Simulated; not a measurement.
# What BeZn2P2 (built on the sites of a database entry of CaZn2P2) distorts into

Wanted: the energy along a soft mode of BeZn2P2 (built on the sites of a database entry of CaZn2P2) and the structure at the end.

Main program and level: unnamed code; DFT PBEsol, scalar-relativistic, plane waves, PAW.

The structure was built from a prototype and need not be the compound's stable phase.

## (1) Set-up

The structure is trigonal, space group P-3m1 (No. 164). Conventional cell: a = 3.732 Å, b = 3.732 Å, c = 6.089 Å, α = 90.00°, β = 90.00°, γ = 120.00°. Nearest to Be lie 6 P at 2.50 Å. Nearest to Zn lie 4 P at 2.39 to 2.54 Å and 3 Zn at 2.63 Å. Nearest to P lie 4 Zn at 2.39 to 2.54 Å and 3 Be at 2.50 Å. Farther neighbours are not listed.

## (2) Response at finite wavevector

The cell comes from relaxations at this level that are not shown. Stability and thermal properties need the whole zone. Linear response on a 3×3×2 q mesh gives force constants as far as a supercell of that size would.

input.yaml reads:

```yaml
crystal:
  lattice:
    - [3.731617109, -3.0516e-06, 0.0]
    - [-1.8658059118, 3.2316767394, 0.0]
    - [0.0, 0.0, 6.088534036]
  atoms:
    - { symbol: Be, position: [0.0, 0.0, 0.0] }
    - { symbol: Zn, position: [0.3333333333, 0.6666666667, 0.6240103121] }
    - { symbol: Zn, position: [0.6666666667, 0.3333333333, 0.3759896879] }
    - { symbol: P, position: [0.3333333333, 0.6666666667, 0.2069338201] }
    - { symbol: P, position: [0.6666666667, 0.3333333333, 0.7930661799] }
kpoints:
  mp_grid: { grid: [12, 12, 6] }
hamiltonian:
  xc: pbesol
scf:
  occupations: { method: methfessel_paxton, width: 0.2 }
output:
  eigenvalues: true
phonons:
  method: dfpt
  qmesh: [3, 3, 2]
  temperatures: { t_max: 1000, t_step: 50 }
  qpath:
    path:
      - [[0.0, 0.0, 0.0], [0.5, 0.0, 0.0], [0.33333333, 0.33333333, 0.0], [0.0, 0.0, 0.0], [0.0, 0.0, 0.5], [0.5, 0.0, 0.5], [0.33333333, 0.33333333, 0.5], [0.0, 0.0, 0.5]]
      - [[0.5, 0.0, 0.5], [0.5, 0.0, 0.0]]
      - [[0.33333333, 0.33333333, 0.5], [0.33333333, 0.33333333, 0.0]]
    npoints: 10
```

The run is started by

```console
$ dft run input.yaml --threads 8 --pin off --max-ram 14336MiB --backend cpu --events-out ev --progress --plain --runs-dir out
```

Numbers of over 12 decimals in the logs are rounded to 6 here.

What it wrote:

```text
Warning: phonons: the dynamical matrix that this run interpolates holds no multipole term above the dipole-dipole one, and a site of this crystal is no centre of inversion, so its interpolated transverse optical and acoustic branches and sound speeds can stay off near Gamma, and the density of states and the thermodynamics with them. What a run solves at a wave vector of phonons.qpoints, Gamma apart, where the deck admits one, is free of this, and under fd what a larger phonons.supercell samples
Engine: dft, x86_64-unknown-linux-gnu
Pseudopotentials: kind: paw
Pseudopotential: Be, paw, valence charge 2, recommended cutoff 420 eV (normal), Be.paw
Pseudopotential: Zn, paw, valence charge 12, recommended cutoff 420 eV (normal), Zn.paw
Pseudopotential: P, paw, valence charge 5, recommended cutoff 420 eV (normal), P.paw
Functional definition: PBEsol
  exchange = pbesol_x
  correlation = pbesol_c
Crystal: 5 atoms, lattice volume = 73.424 Å³
Basis set: ecut = 420 eV, 1437 PW (Γ), exchange–correlation on 50×50×90 points (8 copies of the dense FFT grid, shifted against one another)
Bands: 23, of which v1, the nominal top of the filled ones, is band 18 counted from 1 (17 counted from 0)
Symmetry: 12 space group operations
k-points: 100 of 864
Non-local potential: Be, projectors of the file, l = 0: 2, l = 1: 2, l = 2: 1
Non-local potential: Zn, projectors of the file, l = 0: 2, l = 1: 2, l = 2: 3, l = 3: 1
Non-local potential: P, projectors of the file, l = 0: 2, l = 1: 2, l = 2: 2
PAW form: soft (Blöchl's): semilocal exchange-correlation on the pseudo side does not see the compensation charge
PAW frozen core: Be, regenerated for the run's functional, and the local potential with it (the file was generated under x = pbe(κ = 0.804, μ = 0.219515), c = pbe(β = 0.066725))
PAW frozen core: Zn, regenerated for the run's functional, and the local potential with it (the file was generated under x = pbe(κ = 0.804, μ = 0.219515), c = pbe(β = 0.066725))
PAW frozen core: P, regenerated for the run's functional, and the local potential with it (the file was generated under x = pbe(κ = 0.804, μ = 0.219515), c = pbe(β = 0.066725))
PAW one-centre angular grid: Be, 110 points (default); XC on 64 Gauss nodes
PAW one-centre angular grid: Zn, 590 points (default); XC on 64 Gauss nodes
PAW one-centre angular grid: P, 110 points (default); XC on 64 Gauss nodes
Initial density: superposition of atomic densities (neutral atoms: chi_scale 0, normalization atom), corrected by the library's trained network
Initial wavefunctions: pseudopotential atomic-orbital guess
Functional: x = pbesol(κ = 0.804, μ = 0.123457), c = pbesol(β = 0.046)
SCF iter   1: F=—  HF=-8132.092537 eV  |F-HF|=—  |Δ(HF+E_count)|=         —  Δρ=4.07e-3  dr2=1.05e-2  ethr=1.77e-3  ⟨swp⟩=6.2  Hψ=12386  notcnv=0
preconditioner: auto → Kerker (q_TF=auto, 2.423 Å⁻¹)  [metal: Δε(μ)=0.069 eV  Ē_g=9.683 eV  σ=0.200 eV  W_gap=0.28  n_scr=22 (ndim 8)  ℏωp=26.0 eV  f_vac=0.000  D(μ)=0.67/eV (n_scr^D=2)]
SCF iter   2: F=—  HF=-8132.090366 eV  |F-HF|=—  |Δ(HF+E_count)|=   2.17e-3  S|Δr|=    0.00e0  Δρ=1.75e-3  dr2=3.30e-3  ethr=2.92e-5  ⟨swp⟩=2.0  Hψ=4452  notcnv=0
SCF iter   3: F=—  HF=-8132.089721 eV  |F-HF|=—  |Δ(HF+E_count)|=   6.45e-4  S|Δr|=    0.00e0  Δρ=1.25e-3  dr2=1.29e-3  ethr=9.16e-6  ⟨swp⟩=2.4  Hψ=3954  notcnv=0
SCF iter   4: F=—  HF=-8132.089417 eV  |F-HF|=—  |Δ(HF+E_count)|=   3.04e-4  S|Δr|=    0.00e0  Δρ=3.33e-4  dr2=8.00e-5  ethr=3.58e-6  ⟨swp⟩=2.2  Hψ=3848  notcnv=0
SCF iter   5: F=—  HF=-8132.089414 eV  |F-HF|=—  |Δ(HF+E_count)|=   3.20e-6  S|Δr|=    0.00e0  Δρ=1.18e-4  dr2=1.56e-5  ethr=2.22e-7  ⟨swp⟩=2.8  Hψ=4168  notcnv=0
SCF iter   6: F=—  HF=-8132.089416 eV  |F-HF|=—  |Δ(HF+E_count)|=   2.30e-6  S|Δr|=    0.00e0  Δρ=2.82e-5  dr2=9.23e-7  ethr=4.35e-8  ⟨swp⟩=2.4  Hψ=4092  notcnv=0
SCF iter   7: F=—  HF=-8132.089416 eV  |F-HF|=—  |Δ(HF+E_count)|=   1.39e-7  S|Δr|=    0.00e0  Δρ=1.30e-5  dr2=1.97e-7  ethr=2.56e-9  ⟨swp⟩=2.3  Hψ=3988  notcnv=0
SCF iter   8: F=—  HF=-8132.089416 eV  |F-HF|=—  |Δ(HF+E_count)|=   1.04e-9  S|Δr|=    0.00e0  Δρ=3.87e-6  dr2=9.26e-9  ethr=5.47e-10  ⟨swp⟩=2.4  Hψ=3955  notcnv=0
SCF iter   9: F=—  HF=-8132.089416 eV  |F-HF|=—  |Δ(HF+E_count)|=   2.94e-9  S|Δr|=    0.00e0  Δρ=1.58e-6  dr2=2.38e-9  ethr=2.57e-11  ⟨swp⟩=2.2  Hψ=3944  notcnv=0
SCF iter  10: F=—  HF=-8132.089416 eV  |F-HF|=—  |Δ(HF+E_count)|=  4.51e-10  S|Δr|=    0.00e0  Δρ=1.72e-7  dr2=4.96e-11  ethr=6.60e-12  ⟨swp⟩=2.1  Hψ=3641  notcnv=0
SCF iter  11: F=-8132.089416 eV  HF=-8132.089416 eV  |F-HF|=1.82e-12  |Δ(HF+E_count)|=  1.82e-12  S|Δr|=    0.00e0  Δρ=4.17e-8  dr2=1.39e-12  ethr=1.00e-12  ⟨swp⟩=9.3  Hψ=12529  notcnv=0
SCF 1 converged in 11 iterations: F = -8132.089416 eV  dr2 = 1.39e-12
  greatest PAW one-centre occupation: 0.982 electrons in one spin orbital (limit 2), on the Zn atom at site 2 (counted from 0), in its partial waves of l = 2
Initial density: read from a saved state, or passed on in memory by an earlier SCF of this step, an earlier step, the calling program or the single point that the run made first
iter 1 solved again at ethr=1.01e-6 eV; its pass at ethr=3.10e-3 eV (dr2=3.64e-4 eV) is discarded
SCF iter   1: F=—  HF=-8132.089416 eV  |F-HF|=—  |Δ(HF+E_count)|=         —  Δρ=1.34e-6  dr2=1.45e-9  ethr=1.01e-6  ⟨swp⟩=2.9  Hψ=17981  notcnv=0
eigensolver tolerance schedule: the retry pair's looser diagonalisation over-reported the residual by 250622.81 of it (diagonalisation noise at an unbounded share of the residual, at the tolerance the schedule requests for it); recorded, not acted on — ethr = c·dr2/N_el stays at c = 1.0e-1
preconditioner: auto → Kerker (q_TF=auto, 2.423 Å⁻¹)  [metal: Δε(μ)=0.004 eV  Ē_g=9.711 eV  σ=0.200 eV  W_gap=0.02  n_scr=22 (ndim 8)  ℏωp=26.0 eV  f_vac=0.000  D(μ)=0.66/eV (n_scr^D=2)]
SCF iter   2: F=—  HF=-8132.089416 eV  |F-HF|=—  |Δ(HF+E_count)|=   5.83e-7  S|Δr|=    0.00e0  Δρ=5.98e-7  dr2=2.59e-10  ethr=4.04e-12  ⟨swp⟩=3.8  Hψ=6268  notcnv=0
SCF iter   3: F=—  HF=-8132.089416 eV  |F-HF|=—  |Δ(HF+E_count)|=  4.55e-11  S|Δr|=    0.00e0  Δρ=3.91e-7  dr2=1.25e-10  ethr=1.00e-12  ⟨swp⟩=1.0  Hψ=2300  notcnv=0
SCF iter   4: F=—  HF=-8132.089416 eV  |F-HF|=—  |Δ(HF+E_count)|=  1.09e-11  S|Δr|=    0.00e0  Δρ=3.08e-7  dr2=7.56e-11  ethr=1.00e-12  ⟨swp⟩=1.0  Hψ=2302  notcnv=0
SCF iter   5: F=—  HF=-8132.089416 eV  |F-HF|=—  |Δ(HF+E_count)|=  1.36e-11  S|Δr|=    0.00e0  Δρ=1.94e-7  dr2=3.15e-11  ethr=1.00e-12  ⟨swp⟩=1.0  Hψ=2305  notcnv=0
SCF iter   6: F=—  HF=-8132.089416 eV  |F-HF|=—  |Δ(HF+E_count)|=  6.37e-12  S|Δr|=    0.00e0  Δρ=1.45e-7  dr2=1.75e-11  ethr=1.00e-12  ⟨swp⟩=1.1  Hψ=2308  notcnv=0
SCF iter   7: F=-8132.089416 eV  HF=-8132.089416 eV  |F-HF|=2.73e-12  |Δ(HF+E_count)|=  3.64e-12  S|Δr|=    0.00e0  Δρ=1.03e-7  dr2=9.41e-12  ethr=1.00e-12  ⟨swp⟩=4.3  Hψ=5917  notcnv=0
SCF 2 converged in 7 iterations: F = -8132.089416 eV  dr2 = 9.41e-12
phonons: the bands overlap, so this run is a metal and interpolates without the dipole-dipole term. If the crystal is really an insulator or semiconductor, its LO-TO splitting is missing
NSCF: frozen V_eff on 100 k-points
NSCF: frozen V_eff on 436 k-points
DFPT response loops at q = (0, 0, 0) (fractional): preconditioner auto → Kerker (q_TF=auto, 2.423 Å⁻¹) (partly filled bands, converged f_vac=0.000); β = 1.00, the filter's whole step (`scf.mixing.beta` (0.50) is not read by the response loops under this deck's `scf.mixing.preconditioner`; to damp them name `kerker` or `kerker_dos`, under which they read `scf.mixing.beta`, and type it under 1.00, their step now; both keys bind the ground state too); Broyden in place of MSR1
NSCF: frozen V_eff on 872 k-points
DFPT response loops at q = (0, 0, -0.5) (fractional): mixed as the last ones told, above
NSCF: frozen V_eff on 1728 k-points
DFPT response loops at q = (0, 0.333333, 0) (fractional): mixed as the last ones told, above
NSCF: frozen V_eff on 1728 k-points
DFPT response loops at q = (0, 0.333333, -0.5) (fractional): mixed as the last ones told, above
NSCF: frozen V_eff on 1728 k-points
DFPT response loops at q = (0.333333, 0.333333, 0) (fractional): mixed as the last ones told, above
NSCF: frozen V_eff on 1728 k-points
DFPT response loops at q = (0.333333, 0.333333, -0.5) (fractional): mixed as the last ones told, above
SCF converged after 11 iterations
Stability not checked: this state was not tested for a lower state beside it, because cold or Methfessel-Paxton smearing, or corrected tetrahedra, fill the levels in a way that the test cannot read (fill_not_monotonic; see scf.lower_state_search)
Free energy (F): -8132.089416 eV
Harris-Foulkes:  -8132.089416 eV  (|F-HF|=1.82e-12)
Internal energy: -8132.089877 eV  (E = F + TS)
E sigma→0 (E₀):  -8132.089531 eV
Entropy (-TS):   0.000461 eV (0.092 meV/atom)
Fermi energy:    9.385720 eV
--- Per-component energies (eV) ---
  E_band       = 96.751913
  E_kinetic    = 422.710760
  E_local      = -4113.881133  (includes V_loc(G=0)·N_el)
  E_nonlocal   = 1297.844715
  E_hartree    = 1769.744729
  E_xc         = -414.791818
  E_vxc        = -249.628203  (∫ρ·V_xc dr)
  E_paw        = -4741.839695  (= ΣΔE_a)
  E_vpaw       = -799.782873  (= ΣTr[D̂ρ^β])
  E_aug_tail   = -0.000731  (compensation charges beyond the density's cutoff)
  E_ewald      = -2353.573137
  E_core_change = 1.696433  (= ΣΔE_core)
  E_smearing   = 0.000461  (= −TS)
  E_closure    = -0.000000  (closes the sum)
  Σ components = -8132.089416   (vs F -8132.089416, Δ=0.00e0)
--- Band table (eV; the first three rows and the last of 100) ---
  k-point 0: bands = [... 14 lower, 8.4613, 9.1099, 9.1099, 9.5089, 11.1731, 11.2268, 12.5741, 12.5741, ... 1 higher]
  k-point 1: bands = [... 14 lower, 8.5202, 8.5840, 9.1070, 9.1070, 11.1424, 11.9942, 12.2210, 12.2210, ... 1 higher]
  k-point 2: bands = [... 14 lower, 8.6611, 8.6611, 9.0875, 9.0875, 11.2873, 11.7065, 11.7065, 12.3300, ... 1 higher]
  k-point 99: bands = [... 14 lower, 4.3955, 4.4395, 8.0183, 8.0183, 10.8648, 10.8648, 11.9889, 12.6683, ... 1 higher]
--- Phonons (Γ-DFPT): 6 representative perturbations + reference (Σ response iterations 22) ---
  ASR residual: 1.072e-4 → 0.000e0 eV/Å²; symmetrization residual: 7.310e-6 eV/Å²
  ASR residual per site (eV/Å²): 1.07e-4 1.01e-5 1.01e-5 1.10e-5 1.10e-5
  Γ frequencies (cm⁻¹): -153.88 -153.88 0.00 0.00 0.00 92.89 92.89 106.98 162.90 220.71 220.71 225.79 225.79 285.65 294.72
--- Phonons (arbitrary-q DFPT): 6 irreducible q on the 3×3×2 mesh ---
  q = [0.0000, 0.0000, 0.0000] (star 1, of the zone-centre solve; hermiticity 1.26e-6, symmetrization 6.29e-7): -153.88 -153.88 -0.00 -0.00 0.00 92.89 92.89 106.98 162.90 220.71 220.71 225.79 225.79 285.65 294.72
  q = [0.0000, 0.0000, -0.5000] (star 1, 6 solved perturbations in 1608 linear systems a pass and spin channel, the states on 436 of 864 k-point pairs; hermiticity 2.93e-7, symmetrization 8.68e-7): -107.23 -107.23 -48.74 -48.74 118.41 118.41 126.71 156.70 189.70 189.70 231.01 243.63 243.63 288.61 311.27
  q = [0.0000, 0.3333, 0.0000] (star 6, 9 solved perturbations in 6588 linear systems a pass and spin channel, the states on 864 of 864 k-point pairs; hermiticity 4.65e-7, symmetrization 1.10e-6): -138.11 -83.97 -38.72 72.80 112.09 116.09 116.27 135.46 194.18 219.86 243.43 250.27 266.72 289.72 317.80
  q = [0.0000, 0.3333, -0.5000] (star 6, 9 solved perturbations in 6588 linear systems a pass and spin channel, the states on 864 of 864 k-point pairs; hermiticity 4.93e-7, symmetrization 6.65e-7): -118.57 -106.15 -58.50 65.38 72.73 115.22 133.03 149.45 151.50 207.56 238.68 252.13 285.50 291.23 310.20
  q = [0.3333, 0.3333, 0.0000] (star 2, 6 solved perturbations in 3078 linear systems a pass and spin channel, the states on 864 of 864 k-point pairs; hermiticity 1.60e-6, symmetrization 1.51e-6): -150.25 -75.00 -75.00 79.23 109.70 109.70 141.48 141.48 154.63 249.04 252.17 252.17 288.76 288.76 310.61
  q = [0.3333, 0.3333, -0.5000] (star 2, 6 solved perturbations in 3078 linear systems a pass and spin channel, the states on 864 of 864 k-point pairs; hermiticity 1.45e-6, symmetrization 1.56e-6): -106.30 61.14 61.14 86.60 100.15 100.15 148.99 153.05 153.05 259.29 259.29 289.85 292.08 292.99 292.99
  sum rule: each row above includes the acoustic sum rule's correction from the zone centre's row sums; it moved no ω² by more than (1.80 cm⁻¹)²
  mesh force constants: q→R imaginary residual 1.80e-16; ASR residual 1.072e-4 → 0.000e0 eV/Å²; symmetrization residual 4.441e-15 eV/Å²
  interpolated dispersion: 93 rows × 15 modes
  density of states and harmonic sums: on the 21×21×10 q-mesh, interpolated from the force constants of a 3×3×2 supercell (no non-analytic term)
  largest difference from the sums on the solved wave vectors: F 1.28e-1 eV, S 1.70e-4 and C_V 4.15e-5 eV/K
  zero-point energy: 0.144249 eV/cell   skipped modes (ω ≤ 0): 1101, of them read as no rigid motion or as one in doubt: 1098 (2.465e0 modes/cell left out, lowest -153.99 cm⁻¹)   left out of the sums: 1.64e-1 of the cell's modes: C_V's classical limit lies that fraction below 3 k_B per atom; for a crystal, a wire or a layer, F and S can be off by more, and a phonons.interpolated_qmesh denser along its periods is the remedy for the sampling
```

The job ended after 6.6 min (8 threads of Intel Xeon Platinum 8488C (Sapphire Rapids), shared host; peak memory 3.7 GiB; 48 min of CPU time).

Numbers from this step:

| Property | Result |
| --- | --- |
| volume per atom | 14.68 Å³ |
| gap on the k-mesh | 0 eV |
| sum-rule residual before enforcement | 1.07e-4 eV/Å² |
| lowest frequency on the path | -154.8 cm⁻¹ |
| point group | -3m |
| highest frequency on the path or at a solved wavevector | 335.2 cm⁻¹ |
| highest optical mode at the zone centre (no LO-TO term) | 294.7 cm⁻¹ |
| lowest optical zone-centre mode | -153.9 cm⁻¹ |
| lowest mode on the q mesh (acoustic modes at Γ apart) | -153.9 cm⁻¹ |

Frequencies (cm⁻¹) solved at each irreducible wavevector; negative means imaginary. Frequencies by wavevector, by row:

| q in reciprocal lattice units | star | mode 1 | mode 2 | mode 3 | mode 4 | mode 13 | mode 14 | mode 15 |
| --- | --- | --- | --- | --- | --- | --- | --- | --- |
| 0 0 0 | 1 | -153.9 | -153.9 | 0 | 0 | 225.8 | 285.6 | 294.7 |
| 0 0 -0.5 | 1 | -107.2 | -107.2 | -48.7 | -48.7 | 243.6 | 288.6 | 311.3 |
| 0 0.3333 0 | 6 | -138.1 | -84 | -38.7 | 72.8 | 266.7 | 289.7 | 317.8 |
| 0 0.3333 -0.5 | 6 | -118.6 | -106.2 | -58.5 | 65.4 | 285.5 | 291.2 | 310.2 |
| 0.3333 0.3333 0 | 2 | -150.2 | -75 | -75 | 79.2 | 288.8 | 288.8 | 310.6 |
| 0.3333 0.3333 -0.5 | 2 | -106.3 | 61.1 | 61.1 | 86.6 | 292.1 | 293 | 293 |

Interpolated from a 3×3×2 q mesh. Phonon branches along the path, in cm⁻¹:

| point | branch 1 | branch 2 | branch 3 | branch 4 | branch 12 | branch 13 | branch 14 | branch 15 |
| --- | --- | --- | --- | --- | --- | --- | --- | --- |
| Γ | -154 | -154 | 0 | 0 | 226 | 226 | 286 | 295 |
| halfway | -135 | -16 | 10 | 87 | 247 | 262 | 272 | 293 |
| M | -146 | -142 | -67 | 86 | 250 | 273 | 327 | 332 |
| halfway | -148 | -131 | -16 | 78 | 266 | 266 | 311 | 321 |
| K | -150 | -75 | -75 | 79 | 252 | 289 | 289 | 311 |
| halfway | -120 | -67 | 65 | 71 | 244 | 269 | 272 | 300 |
| Γ | -154 | -154 | 0 | 0 | 226 | 226 | 286 | 295 |
| halfway | -135 | -135 | -25 | -25 | 238 | 238 | 266 | 316 |
| A | -107 | -107 | -49 | -49 | 244 | 244 | 289 | 311 |
| halfway | -125 | -75 | -56 | 75 | 250 | 269 | 272 | 300 |
| L | -155 | -101 | -56 | 79 | 252 | 300 | 320 | 321 |
| halfway | -133 | -38 | 54 | 67 | 265 | 290 | 310 | 315 |
| H | -106 | 61 | 61 | 87 | 290 | 292 | 293 | 293 |
| halfway | -128 | -64 | 46 | 68 | 257 | 276 | 279 | 297 |
| A | -107 | -107 | -49 | -49 | 244 | 244 | 289 | 311 |
| jump to L | -155 | -101 | -56 | 79 | 252 | 300 | 320 | 321 |
| halfway | -149 | -127 | -62 | 82 | 251 | 291 | 312 | 335 |
| M | -146 | -142 | -67 | 86 | 250 | 273 | 327 | 332 |
| jump to H | -106 | 61 | 61 | 87 | 290 | 292 | 293 | 293 |
| halfway | -130 | 12 | 12 | 83 | 263 | 290 | 290 | 307 |
| K | -150 | -75 | -75 | 79 | 252 | 289 | 289 | 311 |

Symmetry leaves 6 wavevectors to solve. The lowest mode among them, the acoustic zeros apart, lies at Γ and is imaginary, 153.9i cm⁻¹, so the energy falls along it.

## (3) The mode frozen in, largest atomic shift 0 Å

The mode followed lies at q = (0.333, 0.333, 0) with frequency 150.3i cm⁻¹, one of the unstable modes though not the softest. At small amplitude the distorted cell has space group no. 147 by a symmetry search on the positions. The undistorted cell that holds it gives the zero of energy on the same k mesh.

System of this step: BeZn2P2 (built on the sites of a database entry of CaZn2P2). It takes space group P-3m1 (No. 164, trigonal). Conventional cell: a = 3.732 Å, b = 3.732 Å, c = 6.089 Å, α = 90.00°, β = 90.00°, γ = 120.00°. Be has 6 P at 2.50 Å nearest. Zn has 4 P at 2.39 to 2.54 Å and 3 Zn at 2.63 Å nearest. P has 4 Zn at 2.39 to 2.54 Å and 3 Be at 2.50 Å nearest. Farther neighbours are not listed.

input.yaml reads:

```yaml
crystal:
  lattice:
    - [0.0, 0.0, -6.088534036]
    - [-5.5974283062, -3.2316706363, 0.0]
    - [-5.5974230208, 3.2316797909, 0.0]
  atoms:
    - { symbol: Be, position: [0.0, 0.3333333333, 0.3333333333] }
    - { symbol: Be, position: [0.0, 0.0, 0.0] }
    - { symbol: Be, position: [0.0, 0.6666666667, 0.6666666667] }
    - { symbol: Zn, position: [0.3759896879, 0.3333333333, 1.0] }
    - { symbol: Zn, position: [0.3759896879, 0.0, 0.6666666667] }
    - { symbol: Zn, position: [0.3759896879, 0.6666666667, 0.3333333333] }
    - { symbol: Zn, position: [0.6240103121, 0.3333333333, 0.6666666667] }
    - { symbol: Zn, position: [0.6240103121, 0.0, 0.3333333333] }
    - { symbol: Zn, position: [0.6240103121, 0.6666666667, 1.0] }
    - { symbol: P, position: [0.7930661799, 0.3333333333, 1.0] }
    - { symbol: P, position: [0.7930661799, 0.0, 0.6666666667] }
    - { symbol: P, position: [0.7930661799, 0.6666666667, 0.3333333333] }
    - { symbol: P, position: [0.2069338201, 0.3333333333, 0.6666666667] }
    - { symbol: P, position: [0.2069338201, 0.0, 0.3333333333] }
    - { symbol: P, position: [0.2069338201, 0.6666666667, 1.0] }
kpoints:
  mp_grid: { grid: [6, 6, 6] }
hamiltonian:
  xc: pbesol
scf:
  occupations: { method: methfessel_paxton, width: 0.2 }
output:
  forces: true
  stress: true
  eigenvalues: true
```

What it wrote:

```text
[...]
Crystal: 15 atoms, lattice volume = 220.272 Å³
Basis set: ecut = 420 eV, 4317 PW (Γ), exchange–correlation on 90×90×90 points (8 copies of the dense FFT grid, shifted against one another)
Bands: 69, of which v1, the nominal top of the filled ones, is band 54 counted from 1 (53 counted from 0)
Symmetry: 36 space group operations
[...]
k-points: 34 of 216
[...]
k-point 0: bands = [... 50 lower, 8.4617, 9.1108, 9.1108, 9.2026, 9.2026, 9.5092, 11.1733, 11.2268, ... 11 higher]
  k-point 1: bands = [... 50 lower, 7.8173, 8.8894, 9.1807, 9.5135, 9.5158, 9.5868, 11.5044, 11.7939, ... 11 higher]
  k-point 2: bands = [... 50 lower, 7.9365, 8.1258, 8.8570, 9.1643, 10.1952, 10.2484, 11.1803, 11.6010, ... 11 higher]
  k-point 33: bands = [... 50 lower, 7.1154, 7.6665, 7.6665, 7.6665, 9.7657, 9.7657, 9.7657, 11.5724, ... 11 higher]
[key lines of the parts left out:]
SCF converged after 8 iterations
Free energy (F): -24396.265559 eV
Fermi energy:    9.347764 eV
P = ⅓ Tr σ = 0.0406 GPa (0.406 kbar)
```

Elapsed: 4.7 s, on 8 threads; peak memory 1.3 GiB; 34 s of CPU time.

Numbers from this step:

```
pressure                         : 0.04059 GPa
energy from the undistorted cell : 0 meV/atom
```

The run ends at a pressure of 0.04 GPa, with forces up to 0.011 eV/Å.

(Continued in part 2 of 2.)

[Logs are printed without paths, hosts, clocks, repeated set-up lines and the standing remarks that a program may print on its own settings, such as how far it seeks lower states.]

[Hosts, paths, dates, database ids (printed as entryN), source tags and the programs' standing remarks are cut or masked in the printed files.]
